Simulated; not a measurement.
# WO3 (ReO3 type): other levels of theory at one geometry

How much do the gap and the pressure of WO3 (ReO3 type) depend on the functional and spin–orbit coupling? The start comes from a prototype table, not from a measured structure.

Computed with an electronic-structure code (DFT at several levels, plane waves, PAW, unless a step's input says otherwise).

**1. The starting structure**

The structure is cubic, space group Pm-3m (No. 221). Conventional cell: a = 3.826 Å, b = 3.826 Å, c = 3.826 Å, α = 90.00°, β = 90.00°, γ = 90.00°. W (site symmetry m-3m) has 6 O at 1.91 Å in its first shell of neighbours. Around O (site symmetry 4/mmm) lie 2 W at 1.91 Å.

As a file:

```cif
data_structure
_symmetry_space_group_name_H-M 'P 1'
_symmetry_Int_Tables_number 1
_cell_length_a 3.8262
_cell_length_b 3.8262
_cell_length_c 3.8262
_cell_angle_alpha 90.000
_cell_angle_beta 90.000
_cell_angle_gamma 90.000
_cell_volume 56.01
loop_
_atom_site_label
_atom_site_type_symbol
_atom_site_fract_x
_atom_site_fract_y
_atom_site_fract_z
_atom_site_occupancy
W1 W 0.00000 0.00000 0.00000 1
O1 O 0.50000 0.00000 0.00000 1
O2 O 0.00000 0.00000 0.50000 1
O3 O 0.00000 0.50000 0.00000 1
```

An earlier run at PBE left this cell at 14.003 Å³/atom and 0.00 GPa (8×8×8 mesh), gap on the mesh 0.63 eV.

Levels to run: PBE+SOC; r²SCAN; PBEsol; LDA; HSE06. Hardware: 2 threads of Arm Neoverse V2, shared host.

**2. PBE+SOC**

The input, input.yaml:

```yaml
crystal:
  lattice:
    - [3.8261531403, 0.0, 0.0]
    - [0.0, 3.8261531403, 0.0]
    - [0.0, 0.0, 3.8261531403]
  atoms:
    - { symbol: W, position: [0.0, 0.0, 0.0] }
    - { symbol: O, position: [0.5, 0.0, 0.0] }
    - { symbol: O, position: [0.0, 0.0, 0.5] }
    - { symbol: O, position: [0.0, 0.5, 0.0] }
basis:
  ecutwfc: 420
  ecutrho_ratio: 4
kpoints:
  mp_grid: { grid: [8, 8, 8] }
hamiltonian:
  xc: pbe
scf:
  occupations: { method: gaussian, width: 0.05 }
output:
  forces: true
  stress: true
  eigenvalues: true
  populations: true
  dos: { projected: true, de: 0.02 }
  write_density: true
  write_potential: true
  elf: true
  volumetric_format: npy
magnetization:
  noncollinear: true
  spin_orbit: true
```

Command:

```bash
$ dft run input.yaml --threads 2 --pin off --max-ram 2662MiB --backend cpu --events-out ev --progress --plain --runs-dir out
```

Log:

```text
Warning: RAYON_NUM_THREADS=2 ignored (pool sized by the plan → 2); use --threads N
Engine: dft, aarch64-unknown-linux-gnu
Pseudopotentials: kind: paw_fr
Pseudopotential: W, paw_fr, valence charge 14, recommended cutoff 420 eV (normal), W.paw#standard-fr
Pseudopotential: O, paw_fr, valence charge 6, recommended cutoff 420 eV (normal), O.paw#standard-fr
Functional definition: PBE
  parameter kappa = 0.804
  parameter beta = 0.06672455060314922
  exchange = pbe_x(kappa = kappa, mu = beta*pi^2/3)
  correlation = pbe_c(beta = beta)
non-collinear run that drives no moment, with spin-orbit: no starting moment large enough to seed its density (crystal.atoms[].spin), no starting occupations that ask for one, no magnetisation constraint and no magnetic field, so the semilocal B_xc is pinned to zero
Crystal: 4 atoms, lattice volume = 56.013 Å³
Basis set: ecut = 420 eV, 1045 PW (Γ), exchange–correlation on 54×54×54 points (8 copies of the dense FFT grid, shifted against one another)
Bands: 40, of which v1, the nominal top of the filled ones, is band 32 counted from 1 (31 counted from 0)
Symmetry: 48 space group operations + 48 with time reversal
Magnetic group: BNS 221.93 (UNI 1595), of the structure as read, at distance tolerance 3.8e-5 Å
k-points: 35 of 512
Projection manifold: j_resolved (fully-relativistic pseudo-atomic orbitals)
Non-local potential: W, projectors of the file, l = 0: 3, l = 1: 4, l = 2: 4, l = 3: 2
Non-local potential: O, projectors of the file, l = 0: 2, l = 1: 4, l = 2: 2
PAW form: soft (Blöchl's): semilocal exchange-correlation on the pseudo side does not see the compensation charge
PAW one-centre angular grid: W, 590 points (default); XC on 64 Gauss nodes
PAW one-centre angular grid: O, 110 points (default); XC on 64 Gauss nodes
Initial density: superposition of atomic densities (chi_scale 0.1, normalization cell, long waves kept (reshape's long-wave potential 0.00 eV rms))
Initial wavefunctions: pseudopotential atomic-orbital guess
Functional: x = pbe(κ = 0.804, μ = 0.2195149727645171), c = pbe(β = 0.06672455060314922)
SCF iter   1: F=—  HF=-12114.981342 eV  |F-HF|=—  |Δ(HF+E_count)|=         —  Δρ=1.30e-1  dr2=9.55e0  dr2_m=0.00e0 (ungated)  ethr=3.10e-3  |M|=0.00e0 ∫|m|=0.00e0 μB  |m|>n=0.0e0 m-floor=0.0e0 τ_xc=0.0e0  β_m=0.30  ⟨swp⟩=7.1  Hψ=3434  notcnv=0  defer=2
preconditioner: auto → Resta (q_TF=auto, 2.485 Å⁻¹)  ε∞=4.8  [insulator: Δε(μ)=2.653 eV  Ē_g=12.536 eV  σ=0.050 eV  W_gap=1.00  n_scr=18 (ndim 8)  ℏωp=24.3 eV  f_vac=0.119  D(μ)=0.00/eV (n_scr^D=0)  ε∞_Penn≈4.8]
spin=Noncollinear: Resta preconditioning applied to the charge; magnetization (m_x, m_y, m_z) channels mix plain (no charge-response kernel on spin).
SCF iter   2: F=—  HF=-12113.002486 eV  |F-HF|=—  |Δ(HF+E_count)|=    1.98e0  Δρ=4.63e-2  dr2=9.52e-1  dr2_m=0.00e0 (ungated)  ethr=3.10e-3  |M|=0.00e0 ∫|m|=0.00e0 μB  |m|>n=0.0e0 m-floor=0.0e0 τ_xc=0.0e0  β_m=0.36  ⟨swp⟩=3.0  Hψ=1460  notcnv=0  defer=70
SCF iter   3: F=—  HF=-12112.872536 eV  |F-HF|=—  |Δ(HF+E_count)|=   1.30e-1  Δρ=2.63e-2  dr2=1.86e-1  dr2_m=0.00e0 (ungated)  ethr=2.98e-3  |M|=0.00e0 ∫|m|=0.00e0 μB  |m|>n=0.0e0 m-floor=0.0e0 τ_xc=0.0e0  β_m=0.68  ⟨swp⟩=2.0  Hψ=1088  notcnv=0  defer=70
SCF iter   4: F=—  HF=-12112.871058 eV  |F-HF|=—  |Δ(HF+E_count)|=   1.48e-3  Δρ=6.60e-3  dr2=3.29e-2  dr2_m=0.00e0 (ungated)  ethr=5.80e-4  |M|=0.00e0 ∫|m|=0.00e0 μB  |m|>n=0.0e0 m-floor=0.0e0 τ_xc=0.0e0  β_m=0.67  ⟨swp⟩=3.0  Hψ=1310  notcnv=0  defer=70
SCF iter   5: F=—  HF=-12112.868982 eV  |F-HF|=—  |Δ(HF+E_count)|=   2.08e-3  Δρ=1.72e-3  dr2=2.16e-3  dr2_m=0.00e0 (ungated)  ethr=1.03e-4  |M|=0.00e0 ∫|m|=0.00e0 μB  |m|>n=0.0e0 m-floor=0.0e0 τ_xc=0.0e0  β_m=0.84  ⟨swp⟩=2.1  Hψ=1010  notcnv=0  defer=70
SCF iter   6: F=—  HF=-12112.872141 eV  |F-HF|=—  |Δ(HF+E_count)|=   3.16e-3  Δρ=9.00e-4  dr2=6.67e-4  dr2_m=0.00e0 (ungated)  ethr=6.75e-6  |M|=0.00e0 ∫|m|=0.00e0 μB  |m|>n=0.0e0 m-floor=0.0e0 τ_xc=0.0e0  β_m=0.92  ⟨swp⟩=2.8  Hψ=1369  notcnv=0  defer=70
SCF iter   7: F=—  HF=-12112.872249 eV  |F-HF|=—  |Δ(HF+E_count)|=   1.08e-4  Δρ=1.27e-4  dr2=1.30e-5  dr2_m=0.00e0 (ungated)  ethr=2.09e-6  |M|=0.00e0 ∫|m|=0.00e0 μB  |m|>n=0.0e0 m-floor=0.0e0 τ_xc=0.0e0  β_m=0.96  ⟨swp⟩=2.1  Hψ=871  notcnv=0  defer=70
SCF iter   8: F=—  HF=-12112.872257 eV  |F-HF|=—  |Δ(HF+E_count)|=   8.44e-6  Δρ=1.30e-5  dr2=9.09e-8  dr2_m=0.00e0 (ungated)  ethr=3.13e-10  |M|=0.00e0 ∫|m|=0.00e0 μB  |m|>n=0.0e0 m-floor=0.0e0 τ_xc=0.0e0  β_m=0.98  ⟨swp⟩=15.0  Hψ=6151  notcnv=0
SCF iter   9: F=-12112.872257 eV  HF=-12112.872257 eV  |F-HF|=1.98e-9  |Δ(HF+E_count)|=   2.92e-7  Δρ=2.77e-6  dr2=6.24e-9  dr2_m=0.00e0 (ungated)  ethr=2.84e-10  |M|=0.00e0 ∫|m|=0.00e0 μB  |m|>n=0.0e0 m-floor=0.0e0 τ_xc=0.0e0  ⟨swp⟩=6.6  Hψ=4429  notcnv=0
SCF 1 converged in 9 iterations: F = -12112.872257 eV  dr2 = 6.24e-9
SCF converged after 9 iterations
Magnetization: |M| = 0.0000 μB,  M = (+0.0000, +0.0000, +0.0000) μB
Absolute magnetization: 0.0000 μB (∫|m|)
  site 0: m = (+0.0000, +0.0000, +0.0000) μB, |m| = 0.0000 μB  (R = 0.79 Å)
  site 1: m = (+0.0000, +0.0000, +0.0000) μB, |m| = 0.0000 μB  (R = 0.79 Å)
  site 2: m = (+0.0000, +0.0000, +0.0000) μB, |m| = 0.0000 μB  (R = 0.79 Å)
  site 3: m = (+0.0000, +0.0000, +0.0000) μB, |m| = 0.0000 μB  (R = 0.79 Å)
Free energy (F): -12112.872257 eV
Harris-Foulkes:  -12112.872257 eV  (|F-HF|=1.98e-9)
Internal energy: -12112.872257 eV  (E = F + TS)
E sigma→0 (E₀):  -12112.872257 eV
Fermi energy:    6.097235 eV
--- Per-component energies (eV) ---
  E_band       = -359.032096
  E_kinetic    = 968.901244
  E_local      = -2733.743943  (includes V_loc(G=0)·N_el)
  E_nonlocal   = 135.652419
  E_hartree    = 1007.693895
  E_xc         = -484.736239
  E_vxc        = -516.543473  (∫ρ·V_xc dr)
  E_paw        = -9055.823463  (= ΣΔE_a)
  E_vpaw       = -228.695528  (= ΣTr[D̂ρ^β])
  E_aug_tail   = 0.007363  (compensation charges beyond the density's cutoff)
  E_ewald      = -1950.823533
  E_smearing   = -0.000000  (= −TS)
  E_closure    = -0.000000  (closes the sum)
  Σ components = -12112.872257   (vs F -12112.872257, Δ=0.00e0)
--- Forces (eV/Å), atoms counted from 1 ---
  atom   1  W      0.00000000     0.00000000    -0.00000000
  atom   2  O      0.00000000     0.00000000     0.00000000
  atom   3  O     -0.00000000    -0.00000000    -0.00000000
  atom   4  O     -0.00000000    -0.00000000     0.00000000
  max |Σ_I F_I| component: 1.81e-28 eV/Å
--- Stress (GPa, compression-positive) ---
       -0.263669      -0.000000       0.000000
       -0.000000      -0.263669       0.000000
        0.000000       0.000000      -0.263669
  P = ⅓ Tr σ = -0.2637 GPa (-2.637 kbar)
--- Band table (eV; the first three rows and the last of 35) ---
  k-point 0: bands = ["-68.8058", "-68.8058", "-40.2087", "-40.2087", "-30.4377", "-30.4377", "-30.4377", "-30.4377", "-12.4861", "-12.4861", "-11.7065", "-11.7065", "-11.7065", "-11.7065", "2.1453", "2.1453", "3.0748", "3.0748", "3.0748", "3.0748", "4.7247", "4.7247", "4.7247", "4.7247", "4.7419", "4.7419", "4.7426", "4.7426", "4.9054", "4.9054", "4.9054", "4.9054", "6.3148", "6.3148", "6.3148", "6.3148", "6.8638", "6.8638", "11.4025", "11.4025"]
  k-point 1: bands = ["-68.8057", "-68.8057", "-40.2098", "-40.2098", "-30.4481", "-30.4481", "-30.4371", "-30.4371", "-12.4131", "-12.4131", "-11.7035", "-11.7035", "-11.5984", "-11.5984", "1.9232", "1.9232", "2.7938", "2.7938", "3.0333", "3.0333", "4.1801", "4.1801", "4.3000", "4.3000", "4.3773", "4.3773", "4.6860", "4.6860", "4.7712", "4.7712", "4.8603", "4.8603", "6.4478", "6.4478", "7.0776", "7.0776", "7.4444", "7.4444", "11.4060", "11.4060"]
  k-point 2: bands = ["-68.8057", "-68.8057", "-40.2122", "-40.2122", "-30.4727", "-30.4727", "-30.4354", "-30.4354", "-12.2922", "-12.2922", "-11.6963", "-11.6963", "-11.2447", "-11.2447", "0.8160", "0.8160", "2.5049", "2.5049", "2.8595", "2.8595", "3.4354", "3.4354", "3.7439", "3.7439", "3.8643", "3.8643", "4.5847", "4.5847", "4.7735", "4.7735", "4.8611", "4.8611", "6.5017", "6.5017", "8.3033", "8.3033", "8.6170", "8.6170", "11.4165", "11.4165"]
  k-point 34: bands = ["-68.8052", "-68.8052", "-40.2289", "-40.2289", "-30.5333", "-30.5333", "-30.5333", "-30.5333", "-10.8212", "-10.8212", "-10.2800", "-10.2800", "-10.2800", "-10.2800", "-1.1617", "-1.1617", "-1.1617", "-1.1617", "-0.6377", "-0.6377", "0.5747", "0.5747", "0.5747", "0.5747", "0.6881", "0.6881", "5.8553", "5.8553", "5.8750", "5.8750", "5.8750", "5.8750", "11.0815", "11.0815", "11.0815", "11.0815", "11.6435", "11.6435", "15.0787", "15.0787"]
--- Löwdin populations: 4 sites ---
  site symbol       q [e]
     0      W     12.0860
     1      O      6.5870
     2      O      6.5870
     3      O      6.5870
  spilling = 0.004785 (of n_electrons = 32.000000)
```

Run time: 11 s. Hardware: 2 threads of Arm Neoverse V2, shared host; peak memory 0.47 GiB.

This gives: volume 14.003 Å³/atom, pressure -0.26 GPa, mesh gap 0.44 eV.

The density of states, summed over windows 1 eV wide (valence-band top at zero):

| from | to | total | O 2p | W 5d |
| --- | --- | --- | --- | --- |
| -7 | -6 | 1.86 | 1.18 | 0.56 |
| -6 | -5 | 1.40 | 0.96 | 0.35 |
| -5 | -4 | 2.93 | 1.98 | 0.83 |
| -4 | -3 | 3.51 | 2.51 | 0.90 |
| -3 | -2 | 1.98 | 1.61 | 0.29 |
| -2 | -1 | 3.59 | 3.39 | 0.13 |
| -1 | 0 | 2.73 | 2.69 | 0.01 |
| 0 | 1 | 0.07 | 0.01 | 0.06 |
| 1 | 2 | 0.60 | 0.13 | 0.46 |
| 2 | 3 | 1.02 | 0.32 | 0.67 |
| 3 | 4 | 2.00 | 0.74 | 1.19 |

The projection uses the shells of the potentials' files: it has no valence p orbitals on W, so such weight is missing from the shares.

Density in a lattice plane of the grid's cell (edges 3.83 and 3.83 Å, at 0.000 of the third edge), which holds W and O.

Ten even steps from '0' (0.02 e/Å³) to '9' (7.70 e/Å³):
```
566532112468986421123566
666421011245654211012466
543210000112221100001234
221100000000100000000112
111000000000000000000011
111000000000000000000011
322100000000000000000122
654210000000000000001245
986310000000000000001368
997420000000000000002479
986310000000000000001368
654210000000000000001245
322100000000000000000122
111000000000000000000011
111000000000000000000011
221100000000100000000112
543210000112221100001234
666421011245654211012466
566532112468986421123566
456642112479997421124665
```
Columns run along the first of these edges and rows up along the second, over one cell in 24 and 20 even steps from the bottom left corner. Atoms in the plane (fractional): W at (0.00, 0.00), O at (0.50, 0.00), O at (0.00, 0.50).

ELF in the same plane.

Ten even steps from '0' (0.00) to '9' (0.82):
```
136874268986568986247863
678863258999899985236887
888642247999999974224688
554321135789998753112345
222211112467776421111222
666543111123432111134566
999986310000100001368999
899998521000000012589999
568999741000000014799986
247999742000000024799974
568999741000000014799986
899998521000000012589999
999986310000100001368999
666543111123432111134566
222211112467776421111222
554321135789998753112345
888642247999999974224688
678863258999899985236887
136874268986568986247863
015775268974247986257751
```
Columns run along the first of these edges and rows up along the second, over one cell in 24 and 20 even steps from the bottom left corner. Atoms in the plane (fractional): W at (0.00, 0.00), O at (0.50, 0.00), O at (0.00, 0.50).

Both are smooth fields of the valence electrons: close to the nuclei they are not physical.

The highest ELF values outside the cores: 0.82 beside O, off the lines to its neighbours, 0.6 Å from O; 0.82 in the shell around O, 0.6 Å from O.

**3. r²SCAN**

input.yaml, as its differences from that of step 2:

```diff
@@ -11,3 +11,3 @@
 basis:
-  ecutwfc: 420
+  ecutwfc: 500
   ecutrho_ratio: 4
@@ -16,3 +16,3 @@
 hamiltonian:
-  xc: pbe
+  xc: r2scan
 scf:
@@ -24,3 +24,2 @@
   populations: true
-  dos: { projected: true, de: 0.02 }
   write_density: true
@@ -29,4 +28 @@
   volumetric_format: npy
-magnetization:
-  noncollinear: true
-  spin_orbit: true
```

Command:

```bash
$ dft run input.yaml --threads 2 --pin off --max-ram 2662MiB --backend cpu --events-out ev --progress --plain --runs-dir out
```

Log, cut to the lines that bear on the results:

```text
Warning: RAYON_NUM_THREADS=2 ignored (pool sized by the plan → 2); use --threads N
[...]
Pseudopotentials: kind: paw
Pseudopotential: W, paw, valence charge 14, recommended cutoff 500 eV (meta_gga), W.paw
Pseudopotential: O, paw, valence charge 6, recommended cutoff 500 eV (meta_gga), O.paw
Functional definition: r2SCAN
[...]
Crystal: 4 atoms, lattice volume = 56.013 Å³
Basis set: ecut = 500 eV, 1365 PW (Γ), exchange–correlation on 120×120×120 points (64 copies of the dense FFT grid, shifted against one another)
Bands: 20, of which v1, the nominal top of the filled ones, is band 16 counted from 1 (15 counted from 0)
Symmetry: 48 space group operations
Space group: Pm-3m (ITA 221), of the structure as read, at distance tolerance 3.8e-5 Å
k-points: 35 of 512
[...]
E sigma→0 (E₀):  -12104.298417 eV
Fermi energy:    5.916000 eV
[...]
--- Forces (eV/Å), atoms counted from 1 ---
  atom   1  W     -0.00000000     0.00000000     0.00000000
  atom   2  O      0.00000000    -0.00000000    -0.00000000
  atom   3  O      0.00000000    -0.00000000     0.00000000
  atom   4  O      0.00000000     0.00000000     0.00000000
[...]
--- Stress (GPa, compression-positive) ---
       -5.695077       0.000000       0.000000
        0.000000      -5.695077       0.000000
        0.000000       0.000000      -5.695077
  P = ⅓ Tr σ = -5.6951 GPa (-56.951 kbar)
--- Band table (eV; the first three rows and the last of 35) ---
  k-point 0: bands = ["-71.3874", "-34.8538", "-34.8538", "-34.8538", "-13.9240", "-13.1758", "-13.1758", "2.2914", "2.2914", "2.2914", "4.2850", "4.2850", "4.2850", "4.3895", "4.3895", "4.3895", "6.3643", "6.3643", "6.3643", "11.1392"]
[...]
--- Löwdin populations: 4 sites ---
  site symbol       q [e]
     0      W     11.9838
     1      O      6.6201
     2      O      6.6201
     3      O      6.6201
  spilling = 0.004871 (of n_electrons = 32.000000)
```

Run time: 3.2 s. Hardware: 2 threads of Arm Neoverse V2, shared host; peak memory 0.45 GiB.

In short: volume 14.003 Å³/atom, pressure -5.70 GPa, gap on the mesh 0.90 eV.

Density in a lattice plane of the grid's cell (edges 3.83 and 3.83 Å, at 0.000 of the third edge), which holds W and O.

Values in e/Å³, 12 rows by 12 columns:
```
5.09 4.84 2.49 0.80 1.43 3.69 5.44 3.69 1.43 0.80 2.49 4.84
3.37 2.49 1.02 0.40 0.60 1.19 1.69 1.19 0.60 0.40 1.02 2.49
1.08 0.80 0.40 0.21 0.20 0.27 0.33 0.27 0.20 0.21 0.40 0.80
2.08 1.43 0.60 0.20 0.10 0.08 0.08 0.08 0.10 0.20 0.60 1.43
5.51 3.69 1.19 0.27 0.08 0.03 0.03 0.03 0.08 0.27 1.19 3.69
7.64 5.44 1.69 0.33 0.08 0.03 0.02 0.03 0.08 0.33 1.69 5.44
5.51 3.69 1.19 0.27 0.08 0.03 0.03 0.03 0.08 0.27 1.19 3.69
2.08 1.43 0.60 0.20 0.10 0.08 0.08 0.08 0.10 0.20 0.60 1.43
1.08 0.80 0.40 0.21 0.20 0.27 0.33 0.27 0.20 0.21 0.40 0.80
3.37 2.49 1.02 0.40 0.60 1.19 1.69 1.19 0.60 0.40 1.02 2.49
5.09 4.84 2.49 0.80 1.43 3.69 5.44 3.69 1.43 0.80 2.49 4.84
3.43 5.09 3.37 1.08 2.08 5.51 7.64 5.51 2.08 1.08 3.37 5.09
```
Columns run along the first of these edges and rows up along the second, over one cell in 12 and 12 even steps from the bottom left corner. Atoms in the plane (fractional): W at (0.00, 0.00), O at (0.50, 0.00), O at (0.00, 0.50).

ELF in the same plane.

Ten even steps from '0' (0.00) to '9' (0.82):
```
136874268986468986247863
678863258999899985236887
888642147999999974124688
554321135799999753112345
222211112467776421111222
666543100123432100134566
999986310000100001368999
899998521000000012589999
568999741000000014799986
247999752000000025799974
568999741000000014799986
899998521000000012589999
999986310000100001368999
666543100123432100134566
222211112467776421111222
554321135799999753112345
888642147999999974124688
678863258999899985236887
136874268986468986247863
014775268974247986257741
```
Columns run along the first of these edges and rows up along the second, over one cell in 24 and 20 even steps from the bottom left corner. Atoms in the plane (fractional): W at (0.00, 0.00), O at (0.50, 0.00), O at (0.00, 0.50).

Both are smooth fields of the valence electrons: close to the nuclei they are not physical.

Outside the cores ELF peaks at 0.83 beside O, off the lines to its neighbours, 0.6 Å from O; 0.83 in the shell around O, 0.6 Å from O.

**4. PBEsol**

input.yaml, as its differences from that of step 3:

```diff
@@ -11,3 +11,3 @@
 basis:
-  ecutwfc: 500
+  ecutwfc: 420
   ecutrho_ratio: 4
@@ -16,3 +16,3 @@
 hamiltonian:
-  xc: r2scan
+  xc: pbesol
 scf:
@@ -24,5 +24 @@
   populations: true
-  write_density: true
-  write_potential: true
-  elf: true
-  volumetric_format: npy
```

Command:

```bash
$ dft run input.yaml --threads 2 --pin off --max-ram 2662MiB --backend cpu --events-out ev --progress --plain --runs-dir out
```

Log, cut to the lines that bear on the results:

```text
Warning: RAYON_NUM_THREADS=2 ignored (pool sized by the plan → 2); use --threads N
[...]
[... 1 set-up line as earlier in the session ...]
Pseudopotential: W, paw, valence charge 14, recommended cutoff 420 eV (normal), W.paw
Pseudopotential: O, paw, valence charge 6, recommended cutoff 420 eV (normal), O.paw
Functional definition: PBEsol
[...]
Crystal: 4 atoms, lattice volume = 56.013 Å³
Basis set: ecut = 420 eV, 1045 PW (Γ), exchange–correlation on 54×54×54 points (8 copies of the dense FFT grid, shifted against one another)
Bands: 20, of which v1, the nominal top of the filled ones, is band 16 counted from 1 (15 counted from 0)
[... 2 set-up lines as earlier in the session ...]
k-points: 35 of 512
[...]
SCF iter   1: F=—  HF=-11940.135710 eV  |F-HF|=—  |Δ(HF+E_count)|=         —  Δρ=1.75e-2  dr2=1.51e-1  ethr=1.77e-3  ⟨swp⟩=5.9  Hψ=3472  notcnv=0
[...]
E sigma→0 (E₀):  -11940.103621 eV
Fermi energy:    6.039388 eV
[...]
--- Forces (eV/Å), atoms counted from 1 ---
  atom   1  W     -0.00000000    -0.00000000    -0.00000000
  atom   2  O     -0.00000000    -0.00000000     0.00000000
  atom   3  O      0.00000000     0.00000000     0.00000000
  atom   4  O      0.00000000     0.00000000     0.00000000
[...]
--- Stress (GPa, compression-positive) ---
       -4.973689       0.000000       0.000000
        0.000000      -4.973689       0.000000
        0.000000       0.000000      -4.973689
  P = ⅓ Tr σ = -4.9737 GPa (-49.737 kbar)
--- Band table (eV; the first three rows and the last of 35) ---
  k-point 0: bands = ["-69.0123", "-33.2160", "-33.2160", "-33.2160", "-12.5371", "-11.7326", "-11.7326", "2.6596", "2.6596", "2.6596", "4.6088", "4.6088", "4.6088", "4.7294", "4.7294", "4.7294", "6.3143", "6.3143", "6.3143", "11.2081"]
[...]
--- Löwdin populations: 4 sites ---
  site symbol       q [e]
     0      W     12.1331
     1      O      6.5709
     2      O      6.5709
     3      O      6.5709
  spilling = 0.004816 (of n_electrons = 32.000000)
```

It took 1.4 s on 2 threads of Arm Neoverse V2, shared host; peak memory 0.33 GiB.

Read off: volume 14.003 Å³/atom, pressure -4.97 GPa, gap on the mesh 0.55 eV.

(Continued in part 2 of 2.)
